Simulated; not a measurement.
Input

```yaml
crystal:
  lattice:
    - [0.0, 1.9626760971, 1.9626760971]
    - [1.9626760971, 0.0, 1.9626760971]
    - [1.9626760971, 1.9626760971, 0.0]
  atoms:
    - { symbol: Re, position: [0.0, 0.0, 0.0] }
hamiltonian:
  xc: revpbe
  pseudopotentials:
    kind: paw
    paw:
      Re: "pseudopotentials/Re.paw"
basis:
  ecutwfc: 420
  fft_grid_basis: typed
kpoints:
  mp_grid: { grid: [23, 23, 23], shift: [0, 0, 0] }
magnetization:
  spin_polarized: false
scf:
  occupations: { method: fermi_dirac, width: 0.1 }
```

Terminal output

```
Engine: dft, x86_64-unknown-linux-gnu
Pseudopotentials: kind: paw
Pseudopotential: Re, paw, valence charge 15, recommended cutoff 420 eV (normal) 
Functional definition: revPBE
  parameter kappa = 1.245
  parameter beta = 0.06672455060314922
  exchange = pbe_x(kappa = kappa, mu = beta*pi^2/3)
  correlation = pbe_c(beta = beta)
Crystal: 1 atoms, lattice volume = 15.121 Å³
Basis set: ecut = 420 eV, 307 PW (Γ)
Bands: 12, of which v1, the nominal top of the filled ones, is band 8 counted from 1 (7 counted from 0)
Symmetry: 48 space group operations
Space group: Fm-3m (ITA 225), of the structure as read, at distance tolerance 2.5e-5 Å
k-points: 364 of 12167
Non-local potential: Re, projectors of the file, l = 0: 3, l = 1: 2, l = 2: 2, l = 3: 1
PAW form: soft (Blöchl's): semilocal exchange-correlation on the pseudo side does not see the compensation charge
PAW frozen core: Re, regenerated for the run's functional, and the local potential with it (the file was generated under x = pbe(κ = 0.804, μ = 0.2195149727645171), c = pbe(β = 0.06672455060314922))
PAW one-centre angular grid: Re, 590 points (default); XC on 64 Gauss nodes
Initial density: superposition of atomic densities (neutral atoms: chi_scale 0, normalization atom), corrected by the library's trained network
Initial wavefunctions: pseudopotential atomic-orbital guess
Functional: x = revpbe(κ = 1.245, μ = 0.2195149727645171), c = pbe(β = 0.06672455060314922)
SCF iter   1: F=—  HF=-10877.234024 eV  |F-HF|=—  |Δ(HF+E_count)|=         —  Δρ=6.28e-3  dr2=1.82e-3  ethr=1.77e-3  ⟨swp⟩=5.0  Hψ=22653  notcnv=0
SCF iter   2: F=—  HF=-10877.234611 eV  |F-HF|=—  |Δ(HF+E_count)|=   5.87e-4  Δρ=3.06e-3  dr2=3.28e-4  ethr=1.21e-5  ⟨swp⟩=1.7  Hψ=8044  notcnv=0
SCF iter   3: F=—  HF=-10877.234898 eV  |F-HF|=—  |Δ(HF+E_count)|=   2.87e-4  Δρ=5.87e-4  dr2=1.41e-5  ethr=2.19e-6  ⟨swp⟩=1.1  Hψ=4521  notcnv=0
SCF iter   4: F=—  HF=-10877.234905 eV  |F-HF|=—  |Δ(HF+E_count)|=   7.73e-6  Δρ=4.26e-5  dr2=9.22e-8  ethr=9.40e-8  ⟨swp⟩=2.6  Hψ=6701  notcnv=0
iter 5 did not close the SCF: its close was put off for the readings that it lacked (scf_convergence_deferred on its scf_iter line)
SCF iter   5: F=-10877.234905 eV  HF=-10877.234905 eV  |F-HF|=3.62e-9  |Δ(HF+E_count)|=   4.63e-9  Δρ=9.50e-6  dr2=6.04e-9  ethr=6.14e-10  ⟨swp⟩=2.5  Hψ=6802  notcnv=0
SCF iter   6: F=-10877.234905 eV  HF=-10877.234905 eV  |F-HF|=9.28e-11  |Δ(HF+E_count)|=   2.37e-9  Δρ=1.81e-6  dr2=1.91e-10  ethr=4.03e-11  ⟨swp⟩=1.0  Hψ=13026  notcnv=0
SCF 1 converged in 6 iterations: F = -10877.234905 eV  dr2 = 1.91e-10
SCF converged after 6 iterations
Free energy (F): -10877.234905 eV
Harris-Foulkes:  -10877.234905 eV  (|F-HF|=9.28e-11)
Internal energy: -10877.205401 eV  (E = F + TS)
E sigma→0 (E₀):  -10877.220153 eV
Entropy (-TS):   -0.029504 eV (-29.504 meV/atom)
Fermi energy:    23.565340 eV
--- Per-component energies (eV) ---
  E_band       = -81.344522
  E_kinetic    = 539.948281
  E_local      = -779.413084  (includes V_loc(G=0)·N_el)
  E_nonlocal   = 47.973062
  E_hartree    = 278.198574
  E_xc         = -403.954889
  E_vxc        = -303.427017  (∫ρ·V_xc dr)
  E_paw        = -8667.809638  (= ΣΔE_a)
  E_vpaw       = -142.822598  (= ΣTr[D̂ρ^β])
  E_aug_tail   = -0.000066  (compensation charges beyond the density's cutoff)
  E_ewald      = -1892.134344
  E_core_change = -0.013298  (= ΣΔE_core)
  E_smearing   = -0.029504  (= −TS)
  E_closure    = 0.000000  (closes the sum)
  Σ components = -10877.234905   (vs F -10877.234905, Δ=0.00e0)
```

The run behind this needed 1.8 s of wall time on 2 threads (processor not recorded). The program was a development build.
